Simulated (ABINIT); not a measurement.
# TiO (P1) in ABINIT: single point with LDA

Aim: the single point of TiO with LDA.

Program: ABINIT 10.8.3 (patched build). These are calculated values, not measurements. Logs are shortened: lines on timing, memory, paths and dates and some standing lists are left out, and cuts for length are marked. The log counts tension as positive stress, the text compression.

## 1. The cell of the first run

The typed cell holds 2 atoms: a = 3.009 Å, b = 3.009 Å, c = 2.937 Å, α = 90.00°, β = 90.00°, γ = 120.00°.

The cell comes from a database or a generator and needn't be the stable form of this composition.

## 2. Single point, LDA (atoms moved at random)

File run.abi:

```
pp_dirpath "./"
pseudos "Ti.upf, O.upf"

acell 3.00943415 3.0094341569 2.93705863 Angstrom
rprim
     1.0000000000     0.0000000000     0.0000000000
    -0.5000000005     0.8660254035     0.0000000000
     0.0000000000     0.0000000000     1.0000000000
ntypat 2
znucl 22 8
natom 2
typat 1 2
xred
    -0.0118130000    -0.0065750000    -0.0348730000
     0.6819720000     0.3105750000     0.4882210000
chkprim 0
chksymtnons 0
tolsym 1.0e-6

ecut 48.3

kptopt 1
ngkpt 8 8 7
nshiftk 1
shiftk 0.0 0.0 0.0

ixc 7

nband 13
occopt 3
tsmear 0.05 eV

nstep 100
tolvrs 1.0e-10

iomode 3
prtwf 0
prtden 0
prteig 0
prtebands 0
enunit 2
```

Potentials or basis: PseudoDojo NC SR LDA v0.4.1 standard.

On the command line:

```sh
$ abinit run.abi > log 2>&1
```

run.abo:

```text
.Version 10.8.3 of ABINIT
 Symmetries : space group P1 (#  1); Bravais aP (primitive triclinic)
================================================================================
 Values of the parameters that define the memory need of the present run
     intxc =       0    ionmov =       0      iscf =       7    lmnmax =       6
     lnmax =       6     mgfft =      36  mpssoang =       3    mqgrid =    3001
     natom =       2  nloc_mem =       1    nspden =       1   nspinor =       1
    nsppol =       1      nsym =       1    n1xccc =    2501    ntypat =       2
    occopt =       3   xclevel =       1
       mpw =        2509          nfft =       46656          nkpt =         226
================================================================================
================================================================================

--------------------------------------------------------------------------------
------------- Echo of variables that govern the present computation ------------
--------------------------------------------------------------------------------
 -outvars: echo values of preprocessed input variables --------
            acell      5.6870063375E+00  5.6870063505E+00  5.5502364264E+00 Bohr
              amu      4.78800000E+01  1.59994000E+01
          chkprim           0
      chksymtnons           0
             ecut      4.83000000E+01 Hartree
           enunit           2
                       outvar_i_n : Printing only first  50 k-points.
              ixc           7
                       outvar_i_n : Printing only first  50 k-points.
         kptrlatt        8    0    0      0    8    0      0    0    7
          kptrlen      3.88516550E+01
            natom           2
            nband          13
            ngfft          36      36      36
             nkpt         226
            nstep         100
             nsym           1
           ntypat           2
                       prtocc : prtvol=0, do not print more k-points.
           occopt           3
           prtden           0
        prtebands           0
           prteig           0
            prtwf           0
            rprim      1.0000000000E+00  0.0000000000E+00  0.0000000000E+00
                      -5.0000000050E-01  8.6602540350E-01  0.0000000000E+00
                       0.0000000000E+00  0.0000000000E+00  1.0000000000E+00
          spgroup           1
           tolsym      1.00000000E-06
           tolvrs      1.00000000E-10
           tsmear      1.83746611E-03 Hartree
            typat      1  2
                       outvars : Printing only first  50 k-points.
           xangst     -2.5656930813E-02 -1.7136070277E-02 -1.0242404560E-01
                       1.5850223190E+00  8.0943498501E-01  1.4339337014E+00
            xcart     -4.8484572468E-02 -3.2382479699E-02 -1.9355339490E-01
                       2.9952580864E+00  1.5296104384E+00  2.7097419783E+00
             xred     -1.1813000000E-02 -6.5750000000E-03 -3.4873000000E-02
                       6.8197200000E-01  3.1057500000E-01  4.8822100000E-01
            znucl       22.00000    8.00000

================================================================================

 chkinp: Checking input parameters for consistency.

================================================================================
== DATASET  1 ==================================================================

--- !DatasetInfo
iteration_state: {dtset: 1, }
dimensions: {natom: 2, nkpt: 226, mband: 13, nsppol: 1, nspinor: 1, nspden: 1, mpw: 2509, }
cutoff_energies: {ecut:  48.3, pawecutdg:  -1.0, }
electrons: {nelect:   1.80000000E+01, charge:   0.00000000E+00, occopt:   3.00000000E+00, tsmear:   1.83746611E-03, }
meta: {optdriver: 0, ionmov: 0, optcell: 0, iscf: 7, paral_kgb: 0, }
...

 Exchange-correlation functional for the present dataset will be:
  LDA: Perdew-Wang 92 LSD fit to Ceperley-Alder data - ixc=7
  J.P.Perdew and Y.Wang, PRB 45, 13244 (1992)

 Real(R)+Recip(G) space primitive vectors, cartesian coordinates (Bohr,Bohr^-1):
 R(1)=  5.6870063  0.0000000  0.0000000  G(1)=  0.1758394  0.1015209  0.0000000
 R(2)= -2.8435032  4.9250920  0.0000000  G(2)=  0.0000000  0.2030419  0.0000000
 R(3)=  0.0000000  0.0000000  5.5502364  G(3)=  0.0000000  0.0000000  0.1801725
 Unit cell volume ucvol=  1.5545673E+02 bohr^3
 Angles (23,13,12)=  9.00000000E+01  9.00000000E+01  1.20000000E+02 degrees

 getcut: wavevector=  0.0000  0.0000  0.0000  ngfft=  36  36  36
         ecut(hartree)=     48.300   => boxcut(ratio)=   2.02339

--- Pseudopotential description ------------------------------------------------
- pspini: atom type   1  psp file is ./Ti.upf
12 -1012 2 -1 1568                            pspcod,pspxc,lmax,lloc,mmax
     nproj     2     2     2

- pspini: atom type   2  psp file is ./O.upf
12 -1012 2 -1 926                             pspcod,pspxc,lmax,lloc,mmax
     nproj     2     2     1

   3.80145923E+02                                ecore*ucvol(ha*bohr**3)
--------------------------------------------------------------------------------

================================================================================

--- !BeginCycle
iteration_state: {dtset: 1, }
solver: {iscf: 7, nstep: 100, nline: 4, wfoptalg: 0, }
tolerances: {tolvrs: 1.00E-10, }
...

     iter   Etot(hartree)      deltaE(h)  residm     vres2
 ETOT  1  -75.786139222860    -7.579E+01 2.480E-01 5.731E+02
 ETOT  2  -75.198909024994     5.872E-01 2.030E-01 3.453E+03
 ETOT  3  -75.939063389380    -7.402E-01 2.099E-02 3.502E+01
 ETOT  4  -75.945781253808    -6.718E-03 3.388E-02 6.621E+00
 ETOT  5  -75.946120813317    -3.396E-04 1.184E-02 4.077E+00
 ETOT  6  -75.946790531160    -6.697E-04 2.349E-02 9.209E-02
 ETOT  7  -75.946807579665    -1.705E-05 7.656E-03 9.973E-03
 ETOT  8  -75.946809529780    -1.950E-06 2.234E-03 4.691E-04
 ETOT  9  -75.946809637869    -1.081E-07 2.930E-04 2.353E-05
 ETOT 10  -75.946809644000    -6.131E-09 4.534E-04 2.625E-06
 ETOT 11  -75.946809644621    -6.213E-10 1.630E-04 1.611E-08
 ETOT 12  -75.946809644643    -2.187E-11 3.446E-04 5.627E-10
 ETOT 13  -75.946809644651    -7.219E-12 1.680E-04 1.911E-11

 At SCF step   13       vres2   =  1.91E-11 < tolvrs=  1.00E-10 =>converged.

 Cartesian components of stress tensor (hartree/bohr^3)
  sigma(1 1)=  1.33113381E-03  sigma(3 2)=  1.86012306E-05
  sigma(2 2)=  1.28870595E-03  sigma(3 1)= -4.16379885E-05
  sigma(3 3)=  1.20839183E-03  sigma(2 1)= -7.26051982E-05

--- !ResultsGS
iteration_state: {dtset: 1, }
comment   : Summary of ground state results
lattice_vectors:
- [  5.6870063,   0.0000000,   0.0000000, ]
- [ -2.8435032,   4.9250920,   0.0000000, ]
- [  0.0000000,   0.0000000,   5.5502364, ]
lattice_lengths: [   5.68701,    5.68701,    5.55024, ]
lattice_angles: [ 90.000,  90.000, 120.000, ] # degrees, (23, 13, 12)
lattice_volume:   1.5545673E+02
convergence: {deltae: -7.219E-12, res2:  1.911E-11, residm:  1.680E-04, diffor: null, }
etotal    :  -7.59468096E+01
entropy   :   0.00000000E+00
fermie    :   3.61550191E-01
cartesian_stress_tensor: # hartree/bohr^3
- [  1.33113381E-03,  -7.26051982E-05,  -4.16379885E-05, ]
- [ -7.26051982E-05,   1.28870595E-03,   1.86012306E-05, ]
- [ -4.16379885E-05,   1.86012306E-05,   1.20839183E-03, ]
pressure_GPa:  -3.7543E+01
xred      :
- [ -1.1813E-02,  -6.5750E-03,  -3.4873E-02, Ti]
- [  6.8197E-01,   3.1057E-01,   4.8822E-01,  O]
cartesian_forces: # hartree/bohr
- [  7.89516359E-03,  -3.25648890E-03,   5.34324027E-03, ]
- [ -7.89516359E-03,   3.25648890E-03,  -5.34324027E-03, ]
force_length_stats: {min:   1.00741523E-02, max:   1.00741523E-02, mean:   1.00741523E-02, }
...

 Integrated electronic density in atomic spheres:
 ------------------------------------------------
 Atom  Sphere_radius  Integrated_density
    1        2.00000          9.48629038
    2        2.00000          6.11642336
================================================================================

 ----iterations are completed or convergence reached----

 Mean square residual over all n,k,spin=   46.802E-08; max=  16.802E-05
 reduced coordinates (array xred) for    2 atoms
      -0.011813000000     -0.006575000000     -0.034873000000
       0.681972000000      0.310575000000      0.488221000000
 rms dE/dt=  3.8196E-02; max dE/dt=  4.4900E-02; dE/dt below (all hartree)
    1      -0.044899831786      0.038488413759     -0.029655987075
    2       0.044899859009     -0.038488446415      0.029656506442

 cartesian coordinates (angstrom) at end:
    1     -0.02565693081325    -0.01713607027749    -0.10242404560399
    2      1.58502231903686     0.80943498500843     1.43393370139723

 cartesian forces (hartree/bohr) at end:
    1      0.00789516359455    -0.00325648889690     0.00534324026581
    2     -0.00789516359455     0.00325648889690    -0.00534324026581
 frms,max,avg= 5.8163145E-03 7.8951636E-03  -2.393E-09  1.933E-09 -4.679E-08 h/b

 cartesian forces (eV/Angstrom) at end:
    1      0.40598563537074    -0.16745539190566     0.27476046167711
    2     -0.40598563537074     0.16745539190566    -0.27476046167711
 frms,max,avg= 2.9908692E-01 4.0598564E-01  -1.231E-07  9.942E-08 -2.406E-06 e/A
 length scales=  5.687006337454  5.687006350493  5.550236426434 bohr
              =  3.009434150000  3.009434156900  2.937058630000 angstroms
 Fermi (or HOMO) energy (hartree) =   0.36155   Average Vxc (hartree)=  -0.45665
 Eigenvalues (hartree) for nkpt= 226  k points:
 kpt#   1, nband= 13, wtk=  0.00223, kpt=  0.0000  0.0000  0.0000 (reduced coord)
  -1.74554   -0.88267   -0.87425   -0.87383   -0.38914    0.17438    0.17497    0.18390
   0.27793    0.37193    0.40798    0.41892    0.42306
      occupation numbers for kpt#   1
   2.00000    2.00000    2.00000    2.00000    2.00000    2.00000    2.00000    2.00000
   2.00000    0.00701    0.00000    0.00000    0.00000
 prteigrs : prtvol=0 or 1, do not print more k-points.

 Fermi (or HOMO) energy (eV) =   9.83828   Average Vxc (eV)= -12.42599
 Eigenvalues (   eV  ) for nkpt= 226  k points:
 kpt#   1, nband= 13, wtk=  0.00223, kpt=  0.0000  0.0000  0.0000 (reduced coord)
 -47.49851  -24.01874  -23.78954  -23.77818  -10.58897    4.74512    4.76129    5.00405
   7.56297   10.12078   11.10180   11.39939   11.51210
 prteigrs : prtvol=0 or 1, do not print more k-points.

--- !EnergyTerms
iteration_state     : {dtset: 1, }
comment             : Components of total free energy in Hartree
kinetic             :  3.43742385096017E+01
hartree             :  1.46202761520866E+01
xc                  : -1.27145059116847E+01
Ewald energy        : -5.73031154135974E+01
psp_core            :  2.44534869929928E+00
local_psp           : -5.50256910860698E+01
non_local_psp       : -2.34333490678137E+00
internal            : -7.59467839571457E+01
'-kT*entropy'       : -2.56875048728203E-05
total_energy        : -7.59468096446505E+01
total_energy_eV     : -2.06661797139058E+03
band_energy         : -8.04664625480339E+00
...

 Cartesian components of stress tensor (hartree/bohr^3)
  sigma(1 1)=  1.33113381E-03  sigma(3 2)=  1.86012306E-05
  sigma(2 2)=  1.28870595E-03  sigma(3 1)= -4.16379885E-05
  sigma(3 3)=  1.20839183E-03  sigma(2 1)= -7.26051982E-05

-Cartesian components of stress tensor (GPa)         [Pressure= -3.7543E+01 GPa]
- sigma(1 1)=  3.91633089E+01  sigma(3 2)=  5.47267098E-01
- sigma(2 2)=  3.79150379E+01  sigma(3 1)= -1.22503192E+00
- sigma(3 3)=  3.55521151E+01  sigma(2 1)= -2.13611868E+00

== END DATASET(S) ==============================================================
================================================================================

 -outvars: echo values of variables after computation  --------
            acell      5.6870063375E+00  5.6870063505E+00  5.5502364264E+00 Bohr
           etotal     -7.5946809645E+01
            fcart      7.8951635945E-03 -3.2564888969E-03  5.3432402658E-03
                      -7.8951635945E-03  3.2564888969E-03 -5.3432402658E-03
            rprim      1.0000000000E+00  0.0000000000E+00  0.0000000000E+00
                      -5.0000000050E-01  8.6602540350E-01  0.0000000000E+00
                       0.0000000000E+00  0.0000000000E+00  1.0000000000E+00
           strten      1.3311338121E-03  1.2887059457E-03  1.2083918306E-03
                       1.8601230575E-05 -4.1637988481E-05 -7.2605198197E-05
           xangst     -2.5656930813E-02 -1.7136070277E-02 -1.0242404560E-01
                       1.5850223190E+00  8.0943498501E-01  1.4339337014E+00
             xred     -1.1813000000E-02 -6.5750000000E-03 -3.4873000000E-02
                       6.8197200000E-01  3.1057500000E-01  4.8822100000E-01
 Calculation completed.
```

Run time: 3.1 min. Hardware: 1 thread of Intel Xeon 6975P-C (Granite Rapids), shared host; peak memory 0.17 GiB.

What came out:

```yaml
Free_energy: -2066.6180 eV
Pressure: -37.5 GPa
Largest_force: 0.518 eV/Å
Band_gap_on_the_k_mesh: 0.12 eV, direct
Valence_electrons_inside_the_program's_atomic_spheres: Ti 9.49; O 6.12
```

Forces in eV/Å, atoms in the order of the input:
```
Ti   0.406 -0.167  0.275
O   -0.406  0.167 -0.275
```

Caveat: the cell as given lies far from equilibrium; an odd mesh through Γ misses points on the zone boundary, where band edges often lie.
